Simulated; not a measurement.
**CaF2: the crystal squeezed far**

How does CaF2 (fluorite type) answer strong compression? The runs shown use PAW. Its runs: cell relaxed at zero pressure (PAW); volume scaled by 1 (PAW); volume scaled by 0.94 (PAW); volume scaled by 0.88 (PAW); volume scaled by 0.8 (PAW); volume scaled by 0.72 (PAW); volume scaled by 0.62 (PAW and PAW (core large)).

Method: DFT PBEsol, with the methods named in each step.

**1. The starting structure**

Symmetry: Fm-3m, No. 225, cubic system. Conventional cell: a = 5.241 Å, b = 5.241 Å, c = 5.241 Å, α = 90.00°, β = 90.00°, γ = 90.00°. Ca (site symmetry m-3m) is surrounded by 8 F at 2.27 Å. Around F (site symmetry -43m) lie 4 Ca at 2.27 Å.

Coordinates:

```cif
data_structure
_symmetry_space_group_name_H-M 'P 1'
_symmetry_Int_Tables_number 1
_cell_length_a 3.7060
_cell_length_b 3.7060
_cell_length_c 3.7060
_cell_angle_alpha 60.000
_cell_angle_beta 60.000
_cell_angle_gamma 60.000
_cell_volume 35.99
loop_
_atom_site_label
_atom_site_type_symbol
_atom_site_fract_x
_atom_site_fract_y
_atom_site_fract_z
_atom_site_occupancy
Ca1 Ca 0.00000 0.00000 0.00000 1
F1 F 0.25000 0.25000 0.25000 1
F2 F 0.75000 0.75000 0.75000 1
```

Whether this phase is the stable one at these pressures isn't tested.

Atoms are numbered in the order of the input: Ca1, F2, F3.

**2. Cell relaxed at zero pressure, PAW**

Contents of input.yaml:

```yaml
crystal:
  lattice:
    - [0.0, 2.6205633371, 2.6205633371]
    - [2.6205633371, 0.0, 2.6205633371]
    - [2.6205633371, 2.6205633371, 0.0]
  atoms:
    - { symbol: Ca, position: [0.0, 0.0, 0.0] }
    - { symbol: F, position: [0.25, 0.25, 0.25] }
    - { symbol: F, position: [0.75, 0.75, 0.75] }
kpoints:
  mp_grid: { grid: [10, 10, 10] }
scf:
  occupations: { method: fermi_dirac, width: 0.05 }
hamiltonian:
  xc: pbesol
  pseudopotentials: { kind: paw }
output:
  forces: true
  stress: true
relax:
  f_tol: 0.005
  max_steps: 40
  cell: {}
```

The run is started by

```bash
$ dft run input.yaml --threads 1 --pin off --max-ram 3072MiB --backend cpu --events-out ev --progress --plain --runs-dir out
```

The log of the run, cut to the lines that bear on the results:

```text
[...]
Pseudopotentials: kind: paw
Pseudopotential: Ca, paw, valence charge 10, recommended cutoff 420 eV (normal)
Pseudopotential: F, paw, valence charge 7, recommended cutoff 420 eV (normal)
Functional definition: PBEsol
[...]
Crystal: 3 atoms, lattice volume = 35.993 Å³
Basis set: ecut = 420 eV, 725 PW (Γ), exchange–correlation on 50×50×50 points (8 copies of the dense FFT grid, shifted against one another)
Bands: 16, of which v1, the nominal top of the filled ones, is band 12 counted from 1 (11 counted from 0)
Symmetry: 48 space group operations
Space group: Fm-3m (ITA 225), of the structure as read, at distance tolerance 3.3e-5 Å
k-points: 47 of 1000
[...]
SCF iter   1: F=—  HF=-3400.782042 eV  |F-HF|=—  |Δ(HF+E_count)|=         —  Δρ=1.40e-2  dr2=4.30e-2  ethr=1.77e-3  ⟨swp⟩=6.5  Hψ=4746  notcnv=0
[...]
relax step   1: F+E_penalty+E_count = -3400.76795631 eV  Δ(F+E_penalty+E_count) = +0.000e0 eV  max|allowed force component| = 6.168e-18 eV/Å  Δτ_max = 0.0000 Å  P = +10.977 GPa  Ω = 35.993 Å³  (6 SCF iters, dr2 threshold 1.00e-7 eV, accepted)
[...]
relax step   3: F+E_penalty+E_count = -3400.86100917 eV  Δ(F+E_penalty+E_count) = -2.019e-3 eV  max|allowed force component| = 2.698e-17 eV/Å  Δτ_max = 0.0000 Å  P = +0.181 GPa  Ω = 39.241 Å³  energy of the carried Pulay correction = -1.360e-2 eV  (5 SCF iters, dr2 threshold 3.00e-7 eV, accepted)
[...]
relax step   4: F+E_penalty+E_count = -3400.86079006 eV  Δ(F+E_penalty+E_count) = +2.191e-4 eV  max|allowed force component| = 2.159e-17 eV/Å  Δτ_max = 0.0000 Å  P = +0.004 GPa  Ω = 39.305 Å³  energy of the carried Pulay correction = -1.385e-2 eV  (4 SCF iters, dr2 threshold 8.20e-8 eV, accepted)
[...]
SCF iter   4: F=—  HF=-3400.885438 eV  |F-HF|=—  |Δ(HF+E_count)|=   2.61e-5  Δρ=2.13e-5  dr2=4.38e-8  ethr=2.89e-8  ⟨swp⟩=2.0  Hψ=1269  notcnv=0
```

**3. The log goes on: cell relaxed at zero pressure**

Output, continued, cut to the lines that bear on the results:

```text
SCF iter   5: F=—  HF=-3400.885438 eV  |F-HF|=—  |Δ(HF+E_count)|=   3.13e-7  Δρ=5.29e-6  dr2=2.65e-9  ethr=1.83e-10  ⟨swp⟩=3.0  Hψ=1387  notcnv=0
[...]
relax step   5: F+E_penalty+E_count = -3400.88543833 eV  Δ(F+E_penalty+E_count) = -2.465e-2 eV  max|allowed force component| = 3.161e-17 eV/Å  Δτ_max = 0.0000 Å  P = +1.151 GPa  Ω = 39.305 Å³  stress off target by 1.15e0 GPa  SCF on the basis re-selected at this cell (its energy is not [...]
relax step   7: F+E_penalty+E_count = -3400.88509855 eV  Δ(F+E_penalty+E_count) = +2.840e-4 eV  max|allowed force component| = 2.698e-17 eV/Å  Δτ_max = 0.0000 Å  P = +0.010 GPa  Ω = 39.796 Å³  energy of the carried Pulay correction = -2.103e-3 eV  (4 SCF iters, dr2 threshold 7.66e-8 eV, accepted)
[...]
  atom   2  F     -0.00000000    -0.00000000    -0.00000000
  atom   3  F      0.00000000     0.00000000    -0.00000000
[...]
--- Stress (GPa, compression-positive) ---
        0.043414      -0.000000      -0.000000
       -0.000000       0.043414      -0.000000
       -0.000000      -0.000000       0.043414
  P = ⅓ Tr σ = 0.0434 GPa (0.434 kbar)
--- Relaxed structure (6 steps of the walk, 6 accepted, 2 SCFs on fresh bases) ---
  F+E_penalty+E_count = -3400.88722198 eV   max|allowed force component| = 3.315e-17 eV/Å   (the final SCF, on the basis selected at the relaxed cell)
  cell:  # Å, volume = 39.7962 Å³
    - [-1.6878419919653219e-34, 2.7098002957901874, 2.7098002957901874]
    - [2.7098002957901874, -4.394758372303789e-34, 2.7098002957901874]
    - [2.7098002957901874, 2.7098002957901874, -1.815226286719054e-34]
  atoms:
    - { symbol: Ca, position: [-3.5406771556067536e-36, 2.2934656530461802e-35, 2.3253636454390338e-35] }
    - { symbol: F, position: [0.24999999999999997, 0.24999999999999997, 0.24999999999999997] }
    - { symbol: F, position: [0.75, 0.75, 0.75] }
```

Run time: 6.3 s. Hardware: 1 thread of Intel Xeon Platinum 8488C (Sapphire Rapids), shared host; peak memory 0.37 GiB.

Step by step:

```csv
step,energy from step 1 (eV/cell),largest force component (eV/Å),pressure (GPa),volume (Å³)
1,0.0000,0.0000,10.98,35.99
2,-0.0910,0.0000,2.10,38.57
3,-0.0931,0.0000,0.18,39.24
4,-0.0928,0.0000,0.00,39.30
5,-0.1175,0.0000,1.15,39.30
6,-0.1174,0.0000,0.18,39.72
7,-0.1171,0.0000,0.01,39.80
8,-0.1193,0.0000,0.04,39.80
```

Step 1 is the start. Steps 5, 8 repeat the geometry before on a plane-wave basis chosen anew for that cell, so the energy can jump there without any move; the table keeps such jumps.

| input's cell | before | after | change |
| --- | --- | --- | --- |
| a (Å) | 3.706 | 3.832 | +3.4 % |
| b (Å) | 3.706 | 3.832 | +3.4 % |
| c (Å) | 3.706 | 3.832 | +3.4 % |
| volume (Å³/atom) | 12.00 | 13.27 | +10.6 % |

**4. Volume scaled by 1, PAW**

Contents of input.yaml:

```yaml
crystal:
  lattice:
    - [0.0, 2.7098002958, 2.7098002958]
    - [2.7098002958, 0.0, 2.7098002958]
    - [2.7098002958, 2.7098002958, 0.0]
  atoms:
    - { symbol: Ca, position: [0.0, 0.0, 0.0] }
    - { symbol: F, position: [0.25, 0.25, 0.25] }
    - { symbol: F, position: [0.75, 0.75, 0.75] }
kpoints:
  mp_grid: { grid: [10, 10, 10] }
  band_path:
    path:
      - [0.0, 0.0, 0.0]
      - [0.5, 0.0, 0.5]
      - [0.625, 0.25, 0.625]
      - [0.375, 0.375, 0.75]
      - [0.0, 0.0, 0.0]
      - [0.5, 0.5, 0.5]
      - [0.5, 0.25, 0.75]
      - [0.5, 0.0, 0.5]
    npoints: 8
scf:
  occupations: { method: fermi_dirac, width: 0.05 }
hamiltonian:
  xc: pbesol
  pseudopotentials: { kind: paw }
output:
  forces: true
  stress: true
  eigenvalues: true
  populations: true
  dos: { projected: true, de: 0.2, e_range: [-14, 8] }
  write_density: true
  write_potential: true
  elf: true
  volumetric_format: npy
```

The run is started by

```bash
$ dft run input.yaml --threads 1 --pin off --max-ram 3072MiB --backend cpu --events-out ev --progress --plain --runs-dir out
```

The log of the run:

```text
Engine: dft
[... 4 set-up lines as earlier in the session ...]
  exchange = pbesol_x
  correlation = pbesol_c
Crystal: 3 atoms, lattice volume = 39.796 Å³
Basis set: ecut = 420 eV, 749 PW (Γ), exchange–correlation on 54×54×54 points (8 copies of the dense FFT grid, shifted against one another)
Bands: 16, of which v1, the nominal top of the filled ones, is band 12 counted from 1 (11 counted from 0)
[... 1 set-up line as earlier in the session ...]
Space group: Fm-3m (ITA 225), of the structure as read, at distance tolerance 3.4e-5 Å
k-points: 47 of 1000
Non-local potential: Ca, projectors of the file, l = 0: 3, l = 1: 2, l = 2: 2
Non-local potential: F, projectors of the file, l = 0: 2, l = 1: 2, l = 2: 1
PAW form: soft (Blöchl's): semilocal exchange-correlation on the pseudo side does not see the compensation charge
PAW frozen core: Ca, regenerated for the run's functional, and the local potential with it (the file was generated under x = pbe(κ = 0.804, μ = 0.2195149727645171), c = pbe(β = 0.06672455060314922))
PAW frozen core: F, regenerated for the run's functional, and the local potential with it (the file was generated under x = pbe(κ = 0.804, μ = 0.2195149727645171), c = pbe(β = 0.06672455060314922))
PAW one-centre angular grid: Ca, 110 points (default); XC on 64 Gauss nodes
PAW one-centre angular grid: F, 110 points (default); XC on 64 Gauss nodes
Initial density: superposition of atomic densities (neutral atoms: chi_scale 0, normalization atom), corrected by the library's trained network
Initial wavefunctions: pseudopotential atomic-orbital guess
Functional: x = pbesol(κ = 0.804, μ = 0.12345679012345678), c = pbesol(β = 0.046)
SCF iter   1: F=—  HF=-3400.902254 eV  |F-HF|=—  |Δ(HF+E_count)|=         —  Δρ=1.37e-2  dr2=4.62e-2  ethr=1.77e-3  ⟨swp⟩=6.7  Hψ=4650  notcnv=0
preconditioner: auto → none  [insulator: Δε(μ)=7.087 eV  Ē_g=18.335 eV  σ=0.050 eV  W_gap=1.00  n_scr=14 (ndim 8)  ℏωp=27.6 eV  f_vac=0.112  D(μ)=0.00/eV (n_scr^D=0)  ε∞_Penn≈3.3]
SCF iter   2: F=—  HF=-3400.889555 eV  |F-HF|=—  |Δ(HF+E_count)|=   1.27e-2  Δρ=5.83e-3  dr2=7.34e-3  ethr=1.93e-4  ⟨swp⟩=2.0  Hψ=1826  notcnv=0
SCF iter   3: F=—  HF=-3400.887316 eV  |F-HF|=—  |Δ(HF+E_count)|=   2.24e-3  Δρ=7.87e-4  dr2=1.71e-4  ethr=3.06e-5  ⟨swp⟩=2.0  Hψ=1276  notcnv=0
SCF iter   4: F=—  HF=-3400.887341 eV  |F-HF|=—  |Δ(HF+E_count)|=   2.47e-5  Δρ=2.67e-4  dr2=8.13e-6  ethr=7.12e-7  ⟨swp⟩=2.9  Hψ=1317  notcnv=0
SCF iter   5: F=—  HF=-3400.887222 eV  |F-HF|=—  |Δ(HF+E_count)|=   1.19e-4  Δρ=4.33e-5  dr2=5.60e-7  ethr=3.39e-8  ⟨swp⟩=3.0  Hψ=1316  notcnv=0
SCF iter   6: F=-3400.887222 eV  HF=-3400.887222 eV  |F-HF|=4.07e-9  |Δ(HF+E_count)|=   5.71e-8  Δρ=5.84e-6  dr2=8.45e-9  ethr=4.17e-10  ⟨swp⟩=9.0  Hψ=5478  notcnv=0
SCF 1 converged in 6 iterations: F = -3400.887222 eV  dr2 = 8.45e-9
NSCF: frozen V_eff on 57 k-points
SCF converged after 6 iterations
Free energy (F): -3400.887222 eV
Harris-Foulkes:  -3400.887222 eV  (|F-HF|=4.07e-9)
Internal energy: -3400.887222 eV  (E = F + TS)
E sigma→0 (E₀):  -3400.887222 eV
Fermi energy:    7.147870 eV
--- Per-component energies (eV) ---
  E_band       = -182.031208
  E_kinetic    = 692.682400
  E_local      = -1766.372745  (includes V_loc(G=0)·N_el)
  E_nonlocal   = 211.944632
  E_hartree    = 625.898048
  E_xc         = -294.804415
  E_vxc        = -375.430525  (∫ρ·V_xc dr)
  E_paw        = -1224.273931  (= ΣΔE_a)
  E_vpaw       = -196.657685  (= ΣTr[D̂ρ^β])
  E_aug_tail   = 0.004048  (compensation charges beyond the density's cutoff)
  E_ewald      = -1646.168940
  E_core_change = 0.203680  (= ΣΔE_core)
  E_smearing   = -0.000000  (= −TS)
  E_closure    = 0.000000  (closes the sum)
  Σ components = -3400.887222   (vs F -3400.887222, Δ=0.00e0)
--- Forces (eV/Å), atoms counted from 1 ---
  atom   1  Ca    -0.00000000    -0.00000000    -0.00000000
  atom   2  F      0.00000000     0.00000000     0.00000000
  atom   3  F     -0.00000000     0.00000000     0.00000000
  max |Σ_I F_I| component: 6.94e-18 eV/Å
--- Stress (GPa, compression-positive) ---
        0.043546       0.000000       0.000000
        0.000000       0.043546       0.000000
        0.000000       0.000000       0.043546
  P = ⅓ Tr σ = 0.0435 GPa (0.435 kbar)
--- Band table (eV; the first three rows and the last of 47) ---
  k-point 0: bands = ["-32.2664", "-16.4353", "-15.6124", "-13.2927", "-13.2927", "-13.2927", "1.2266", "1.2266", "1.2266", "3.1776", "3.1776", "3.1776", "10.6892", "12.6564", "12.6564", "14.8519"]
  k-point 1: bands = ["-32.2627", "-16.4644", "-15.6394", "-13.2973", "-13.2973", "-13.2454", "1.2738", "1.2738", "1.3146", "3.0517", "3.1290", "3.1290", "10.9571", "12.6801", "12.6801", "14.7451"]
  k-point 2: bands = ["-32.2528", "-16.5253", "-15.7277", "-13.3094", "-13.3094", "-13.1170", "1.4056", "1.4056", "1.5454", "2.7542", "2.9973", "2.9973", "11.6249", "12.7410", "12.7410", "14.5256"]
  k-point 46: bands = ["-32.2139", "-16.5482", "-16.2922", "-13.4153", "-13.0651", "-12.8137", "0.9726", "1.3443", "2.1604", "2.5661", "3.1335", "3.3566", "11.8296", "13.3210", "13.3245", "13.6792"]
--- Löwdin populations: 3 sites ---
  site symbol       q [e]
     0     Ca      8.2657
     1      F      7.7588
     2      F      7.7588
  spilling = 0.009031 (of n_electrons = 24.000000)
```

Wall time 1.9 s (1 thread of Intel Xeon Platinum 8488C (Sapphire Rapids), shared host); peak memory 0.38 GiB.

In short: pressure 0.04 GPa; gap 7.25 eV, indirect from X to Γ.

Levels at the path's labelled points, in eV from the valence-band top:

```csv
point,band 9,band 10,band 11,band 12,band 13,band 14,band 15
Γ,-2.21,-0.26,-0.26,-0.26,7.25,9.22,9.22
X,-1.70,-0.38,-0.38,0.00,8.09,9.62,10.20
U,-1.55,-0.68,-0.45,-0.10,8.36,9.81,9.91
K,-1.55,-0.68,-0.45,-0.10,8.36,9.81,9.91
Γ,-2.21,-0.26,-0.26,-0.26,7.25,9.22,9.22
L,-1.34,-1.29,-0.86,-0.86,9.45,9.45,9.86
W,-1.08,-1.08,-0.29,-0.09,8.43,9.84,10.04
X,-1.70,-0.38,-0.38,0.00,8.09,9.62,10.20
```

The fields are shown in the conventional cell of this run's space group, carried over from its grid by interpolation.

Density in a lattice plane of the grid's cell (edges 5.42 and 5.42 Å, at 0.250 of the third edge), which holds F.

Values in e/Å³, 12 rows by 12 columns:
```
 0.05  0.10  0.27  0.46  0.27  0.10  0.05  0.10  0.27  0.46  0.27  0.10
 0.08  0.27  1.83  4.97  1.83  0.27  0.08  0.27  1.83  4.97  1.83  0.27
 0.10  0.46  4.97 13.98  4.97  0.46  0.10  0.46  4.97 13.98  4.97  0.46
 0.08  0.27  1.83  4.97  1.83  0.27  0.08  0.27  1.83  4.97  1.83  0.27
 0.05  0.10  0.27  0.46  0.27  0.10  0.05  0.10  0.27  0.46  0.27  0.10
 0.05  0.05  0.08  0.10  0.08  0.05  0.05  0.05  0.08  0.10  0.08  0.05
 0.05  0.10  0.27  0.46  0.27  0.10  0.05  0.10  0.27  0.46  0.27  0.10
 0.08  0.27  1.83  4.97  1.83  0.27  0.08  0.27  1.83  4.97  1.83  0.27
 0.10  0.46  4.97 13.98  4.97  0.46  0.10  0.46  4.97 13.98  4.97  0.46
 0.08  0.27  1.83  4.97  1.83  0.27  0.08  0.27  1.83  4.97  1.83  0.27
 0.05  0.10  0.27  0.46  0.27  0.10  0.05  0.10  0.27  0.46  0.27  0.10
 0.05  0.05  0.08  0.10  0.08  0.05  0.05  0.05  0.08  0.10  0.08  0.05
```
Columns run along the first of these edges and rows up along the second, over one cell in 12 and 12 even steps from the bottom left corner. Atoms in the plane (fractional): F at (0.25, 0.25), F at (0.75, 0.75), F at (0.25, 0.75), F at (0.75, 0.25).

ELF in the same plane.

Ten even steps from ' ' (0.02) to '@' (0.81):
```
        ..::--::..              ..::--::..      
    ..==**%%%%%%**==..      ..==**%%%%%%**==..  
    ==##@@@@@@@@@@##==      ==##@@@@@@@@@@##==  
  ..**@@@@%%##%%@@@@**..  ..**@@@@%%##%%@@@@**..
  ::**@@@@##==##@@@@**::  ::**@@@@##==##@@@@**::
  ..**@@@@%%##%%@@@@**..  ..**@@@@%%##%%@@@@**..
    ==##@@@@@@@@@@##==      ==##@@@@@@@@@@##==  
    ..==**%%%%%%**==..      ..==**%%%%%%**==..  
        ..::--::..              ..::--::..      
                                                
        ..::--::..              ..::--::..      
    ..==**%%%%%%**==..      ..==**%%%%%%**==..  
    ==##@@@@@@@@@@##==      ==##@@@@@@@@@@##==  
  ..**@@@@%%##%%@@@@**..  ..**@@@@%%##%%@@@@**..
  ::**@@@@##==##@@@@**::  ::**@@@@##==##@@@@**::
  ..**@@@@%%##%%@@@@**..  ..**@@@@%%##%%@@@@**..
    ==##@@@@@@@@@@##==      ==##@@@@@@@@@@##==  
    ..==**%%%%%%**==..      ..==**%%%%%%**==..  
        ..::--::..              ..::--::..      
                                                
```
Columns run along the first of these edges and rows up along the second, over one cell in 24 and 20 even steps from the bottom left corner. Atoms in the plane (fractional): F at (0.25, 0.25), F at (0.75, 0.75), F at (0.25, 0.75), F at (0.75, 0.25).

Both are smooth fields of the valence electrons: close to the nuclei they are not physical.

The highest ELF values outside the cores: 0.82 in the shell around F, 0.6 Å from F.

**5. Volume scaled by 0.94, PAW**

Contents of input.yaml:

```yaml
crystal:
  lattice:
    - [0.0, 2.6544827272, 2.6544827272]
    - [2.6544827272, 0.0, 2.6544827272]
    - [2.6544827272, 2.6544827272, 0.0]
  atoms:
    - { symbol: Ca, position: [0.0, 0.0, 0.0] }
    - { symbol: F, position: [0.25, 0.25, 0.25] }
    - { symbol: F, position: [0.75, 0.75, 0.75] }
kpoints:
  mp_grid: { grid: [10, 10, 10] }
scf:
  occupations: { method: fermi_dirac, width: 0.05 }
hamiltonian:
  xc: pbesol
  pseudopotentials: { kind: paw }
output:
  forces: true
  stress: true
  eigenvalues: true
  populations: true
```

The run is started by

```bash
$ dft run input.yaml --threads 1 --pin off --max-ram 3072MiB --backend cpu --events-out ev --progress --plain --runs-dir out
```

The log of the run, cut to the lines that bear on the results:

```text
[...]
[... 4 set-up lines as earlier in the session ...]
[...]
Crystal: 3 atoms, lattice volume = 37.408 Å³
Basis set: ecut = 420 eV, 725 PW (Γ), exchange–correlation on 54×54×54 points (8 copies of the dense FFT grid, shifted against one another)
Bands: 16, of which v1, the nominal top of the filled ones, is band 12 counted from 1 (11 counted from 0)
[... 2 set-up lines as earlier in the session ...]
k-points: 47 of 1000
[...]
SCF iter   1: F=—  HF=-3400.857803 eV  |F-HF|=—  |Δ(HF+E_count)|=         —  Δρ=1.39e-2  dr2=4.45e-2  ethr=1.77e-3  ⟨swp⟩=6.7  Hψ=4740  notcnv=0
[...]
SCF converged after 6 iterations
Free energy (F): -3400.843202 eV
[...]
E sigma→0 (E₀):  -3400.843202 eV
Fermi energy:    7.962051 eV
[...]
--- Forces (eV/Å), atoms counted from 1 ---
  atom   1  Ca    -0.00000000     0.00000000     0.00000000
  atom   2  F      0.00000000    -0.00000000     0.00000000
  atom   3  F      0.00000000    -0.00000000     0.00000000
[...]
--- Stress (GPa, compression-positive) ---
        6.212094      -0.000000       0.000000
        0.000000       6.212094       0.000000
        0.000000      -0.000000       6.212094
  P = ⅓ Tr σ = 6.2121 GPa (62.121 kbar)
--- Band table (eV; the first three rows and the last of 47) ---
  k-point 0: bands = ["-31.3482", "-15.9603", "-15.0379", "-12.3723", "-12.3723", "-12.3723", "1.6467", "1.6467", "1.6467", "3.8008", "3.8008", "3.8008", "11.6925", "13.5144", "13.5144", "15.9863"]
[...]
--- Löwdin populations: 3 sites ---
  site symbol       q [e]
     0     Ca      8.2644
     1      F      7.7567
     2      F      7.7567
  spilling = 0.009261 (of n_electrons = 24.000000)
```

Run time: 1.4 s. Hardware: 1 thread of Intel Xeon Platinum 8488C (Sapphire Rapids), shared host; peak memory 0.35 GiB.

This run gives: pressure 6.21 GPa; gap on the k mesh 7.62 eV.

**6. Volume scaled by 0.88, PAW**

input.yaml: that of step 5 with these lines changed.

```diff
@@ -2,5 +2,5 @@
   lattice:
-    - [0.0, 2.6544827272, 2.6544827272]
-    - [2.6544827272, 0.0, 2.6544827272]
-    - [2.6544827272, 2.6544827272, 0.0]
+    - [0.0, 2.5967581892, 2.5967581892]
+    - [2.5967581892, 0.0, 2.5967581892]
+    - [2.5967581892, 2.5967581892, 0.0]
   atoms:
```

The run is started by

```bash
$ dft run input.yaml --threads 1 --pin off --max-ram 3072MiB --backend cpu --events-out ev --progress --plain --runs-dir out
```

The log of the run, cut to the lines that bear on the results:

```text
[...]
[... 4 set-up lines as earlier in the session ...]
[...]
Crystal: 3 atoms, lattice volume = 35.021 Å³
Basis set: ecut = 420 eV, 701 PW (Γ), exchange–correlation on 50×50×50 points (8 copies of the dense FFT grid, shifted against one another)
Bands: 16, of which v1, the nominal top of the filled ones, is band 12 counted from 1 (11 counted from 0)
[... 2 set-up lines as earlier in the session ...]
k-points: 47 of 1000
[...]
SCF iter   1: F=—  HF=-3400.703702 eV  |F-HF|=—  |Δ(HF+E_count)|=         —  Δρ=1.42e-2  dr2=4.25e-2  ethr=1.77e-3  ⟨swp⟩=6.5  Hψ=4798  notcnv=0
[...]
SCF converged after 6 iterations
Free energy (F): -3400.689958 eV
[...]
E sigma→0 (E₀):  -3400.689958 eV
Fermi energy:    8.891559 eV
[...]
--- Forces (eV/Å), atoms counted from 1 ---
  atom   1  Ca    -0.00000000     0.00000000     0.00000000
  atom   2  F      0.00000000    -0.00000000    -0.00000000
  atom   3  F      0.00000000    -0.00000000     0.00000000
[...]
--- Stress (GPa, compression-positive) ---
       14.850536       0.000000      -0.000000
        0.000000      14.850536       0.000000
       -0.000000      -0.000000      14.850536
  P = ⅓ Tr σ = 14.8505 GPa (148.505 kbar)
--- Band table (eV; the first three rows and the last of 47) ---
  k-point 0: bands = ["-30.3381", "-15.4073", "-14.3764", "-11.3522", "-11.3522", "-11.3522", "2.1269", "2.1269", "2.1269", "4.5185", "4.5185", "4.5185", "12.8332", "14.4686", "14.4686", "17.2667"]
[...]
--- Löwdin populations: 3 sites ---
  site symbol       q [e]
     0     Ca      8.2621
     1      F      7.7543
     2      F      7.7543
  spilling = 0.009557 (of n_electrons = 24.000000)
```

Wall time 1.3 s (1 thread of Intel Xeon Platinum 8488C (Sapphire Rapids), shared host); peak memory 0.36 GiB.

Read from it: pressure 14.85 GPa; gap on the k mesh 8.04 eV.

[end of part 1 of 2]
